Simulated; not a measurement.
This input for LaP in the rocksalt structure was spoiled on purpose:

```yaml
crystal:
  lattice:
    - [0.0, 3.0261532511, 3.0261532511]
    - [3.0261532511, 0.0, 3.0261532511]
    - [3.0261532511, 3.0261532511, 0.0]
  atoms:
    - { symbol: La, position: [0.5, 0.5, 0.5] }
    - { symbol: P, position: [0.0, 0.0, 0.0] }
basis:
  ecutwfc: 420
  ecutrho_ratio: 4
kpoints:
  mp_grid: { grid: [10, 10, 10] }
hamiltonian:
  xc: pbe
  pseudopotentials: { kind: nc }
scf:
  occupations: { method: gaussian, width: 0.05 }
  max_iter: 100
output:
  forces: true
  stress: true
magnetization:
  spin_polarized: true
  spin_orbit: true
```

Launched as:
```sh
dft run input.yaml --threads 4 --pin off --max-ram 8192MiB --backend cpu --events-out ev --progress --plain --runs-dir out
```

**Question.** What is wrong with it?

**Answer.** Spin-orbit coupling on scalar files. Against the sound input: magnetization: {"noncollinear": true, "spin_orbit": true} → {"spin_polarized": true, "spin_orbit": true}; hamiltonian.pseudopotentials: {"kind": "nc"} (the cap on iterations is only a precaution).

What the program printed:

```
Error: 2 input errors — fix all and re-run
  1. inconsistent input (magnetization.spin_orbit, magnetization.noncollinear): true requires noncollinear: true — spin–orbit coupling acts on 2-spinor wavefunctions; set both flags
  2. inconsistent input (magnetization.spin_orbit, hamiltonian.pseudopotentials.kind): true requires a fully-relativistic hamiltonian.pseudopotentials.kind (nc_fr or paw_fr), or kind: all_electron without datasets and paw, which then solves Dirac's equation on LAPW. paw_fr resolves this project's PAW files (source: dft) by j as it reads them
```

The input was refused before any iteration. Run time: 0.06 s on 4 threads of AMD EPYC (Zen 3) (shared host), peak memory 0.037 GiB. The run before the change (PBE with spin–orbit coupling, 420 eV, 10×10×10 mesh) gave:

```tsv
run	P (GPa)	gap on the mesh (eV)	cell moment (μB)	largest force component (eV/Å)
sound	0.0	metal	0.00 (no moment typed)	0.000
```

The start was a prototype's sites filled with these elements; the Crystallography Open Database holds the compound in this structure.
